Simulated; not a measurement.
Theory: DFT PBE, scalar-relativistic, plane waves, PAW. Settings: cutoff 420 eV, Γ-centred meshes spaced at most about 0.3 Å⁻¹, and about 0.25 Å⁻¹ or finer for metals (2π included), Gaussian smearing. No spin polarisation.

Each guess is relaxed in cell and atoms at zero pressure, on a coarse mesh first where it starts far from rest and then on a converged one. The steps can't lower the symmetry of the start, but it can rise. Energies are static (0 K, no zero-point motion).

Two unrelaxed guesses for LiGeH₃:

Guess 1.

```cif
data_structure
_symmetry_space_group_name_H-M 'P4/mmm'
_symmetry_Int_Tables_number 123
_cell_length_a 3.1742
_cell_length_b 3.1742
_cell_length_c 5.9885
_cell_angle_alpha 90.000
_cell_angle_beta 90.000
_cell_angle_gamma 90.000
_cell_volume 60.34
loop_
_atom_site_label
_atom_site_type_symbol
_atom_site_symmetry_multiplicity
_atom_site_Wyckoff_symbol
_atom_site_fract_x
_atom_site_fract_y
_atom_site_fract_z
_atom_site_occupancy
Li1 Li 1 b 0.00000 0.00000 0.50000 1
Ge1 Ge 1 d 0.50000 0.50000 0.50000 1
H1 H 2 g 0.00000 0.00000 0.21463 1
H2 H 1 a 0.00000 0.00000 0.00000 1
```

Guess 2.

```cif
data_structure
_symmetry_space_group_name_H-M 'P4mm'
_symmetry_Int_Tables_number 99
_cell_length_a 3.4271
_cell_length_b 3.4271
_cell_length_c 4.5601
_cell_angle_alpha 90.000
_cell_angle_beta 90.000
_cell_angle_gamma 90.000
_cell_volume 53.56
loop_
_atom_site_label
_atom_site_type_symbol
_atom_site_symmetry_multiplicity
_atom_site_Wyckoff_symbol
_atom_site_fract_x
_atom_site_fract_y
_atom_site_fract_z
_atom_site_occupancy
Li1 Li 1 b 0.50000 0.50000 0.69954 1
Ge1 Ge 1 a 0.00000 0.00000 0.96870 1
H1 H 2 c 0.50000 0.00000 0.19547 1
H2 H 1 a 0.00000 0.00000 0.54903 1
```

Question: Which guess leads to the lower structure, and by how much?

Answer: Guess 2 ends lower, by 0.36 eV/atom. Guess 1: P4/mmm at 12.1 Å³/atom → P4/mmm at 13.9 Å³/atom; Guess 2: P4mm at 10.7 Å³/atom → P4mm at 16.7 Å³/atom. The shortest distance is 0.97 Å (H–H) in the end of guess 1 and 1.62 Å (Ge–H) in the end of guess 2. End of guess 1. Conventional cell: a = 3.520 Å, c = 5.598 Å. Around Li lie 2 H at 1.83 Å and 4 Ge at 2.49 Å; around Ge lie 4 Li at 2.49 Å; around H on a site of symmetry 4mm lie 1 H at 0.97 Å and 1 Li at 1.83 Å; 1 more site not described. End of guess 2. Conventional cell: a = 3.955 Å, c = 5.341 Å. Around Li lie 4 H at 2.06 Å; around Ge lie 1 H at 1.62 Å and 4 H at 1.99 Å; H on a site of symmetry 2mm has 2 Ge at 1.99 Å and 2 Li at 2.06 Å; 1 more site not described.

Ends held by symmetry can be saddle points. Even the lowest of the cells shown lies +0.15 eV/atom against the elements. Weakly bound directions are ill-defined at this level, which has no dispersion term (P4mm), and this can change margins and order among such cells. With hydrogen, zero-point motion can shift such differences by 10 meV/atom or more. Some structure types and database cells were kept out of the candidates from the start, so a known form may be missing.
